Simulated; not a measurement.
All numbers below come from DFT PBE, scalar-relativistic, plane waves, PAW, and for the lanthanide a 4f-in-core norm-conserving potential. All cells share a 690 eV cutoff and Γ-centred k meshes spaced at most about 0.3 Å⁻¹ (about 0.25 or finer for metals, 2π included). No spin polarisation.

Temperature and zero-point effects are left out.

Task: Which of these relaxed structures of TbHgB₄ is the lowest in energy?
1.

```
Tb B Hg
1.0
    -1.58628    2.90104    4.13042
     1.58628   -2.90104    4.13042
     1.58628    2.90104   -4.13042
Tb B Hg
1 4 1
Direct
  0.00000 0.50000 0.50000
  0.57087 0.75414 0.81673
  0.93741 0.75414 0.18327
  0.42913 0.24586 0.18327
  0.06259 0.24586 0.81673
  0.50000 0.50000 0.00000
```

2.

```
Tb B Hg
1.0
     3.25963    0.00000    0.00000
     0.00000    4.00942    0.00000
     0.00000    0.00000    5.40795
Tb B Hg
1 4 1
Direct
  0.50000 0.00000 0.50000
  0.00000 0.50000 0.66760
  0.50000 0.50000 0.16170
  0.50000 0.50000 0.83830
  0.00000 0.50000 0.33241
  0.00000 0.00000 0.00000
```

3.

```
Tb B Hg
1.0
     4.05973    0.00000    0.00000
     0.00000    3.25803    0.00000
    -0.79341    0.00000    5.34409
Tb B Hg
1 4 1
Cartesian
  1.6332 1.6290 2.6720
  -0.4503 0.0000 3.5783
  3.8306 1.6290 0.8518
  -0.5643 1.6290 4.4923
  3.7166 0.0000 1.7658
  2.0299 0.0000 0.0000
```

Result: 3. The next of these, cell 2, lies 14 meV/atom higher. Forms: cell 3 P2/m; cell 2 Pmmm; cell 1 Immm. Counting B atoms around Hg and Tb (those within 1.25 times the shortest such distance or 1.15 times the sum of covalent radii; a plus sign parts nearer from farther groups; the shortest distance is added where it is long for a bond): cell 3 has Tb 12, Hg 6+6; cell 2 has Tb 12, Hg 12 from 2.7 Å; cell 1 has Tb 12, Hg 4. Cell 3 holds B–B nets (shortest 1.76 Å); cell 2 holds B–B nets (shortest 1.75 Å); cell 1 holds B–B chains (shortest 1.77 Å). Origin: cell 1 and cell 2, invented; cell 3, invented, then shaken at random and relaxed again. The lowest form computed isn't among them: it has space group Immm (No. 71), 12.0 Å³/atom and lies 58 meV/atom below the best shown. Even the lowest of the cells shown lies +0.06 eV/atom against the elements.

The k mesh leaves some 4 meV/atom of noise in the energy of each metallic cell. Spin–orbit coupling, which can matter for Hg, is left out. Cells relaxed within their symmetry can be saddle points. Some structure types and database cells were kept out of the candidates from the start, so a known form may be missing.

The lanthanide is trivalent by construction, without f bands, f moments or other valences. The reference runs of the other elements, and any phases without the lanthanide, used 420 eV, which shifts energies against them by under 10 meV/atom. The lanthanide's reference is the lowest of its hcp, dhcp and fcc cells.
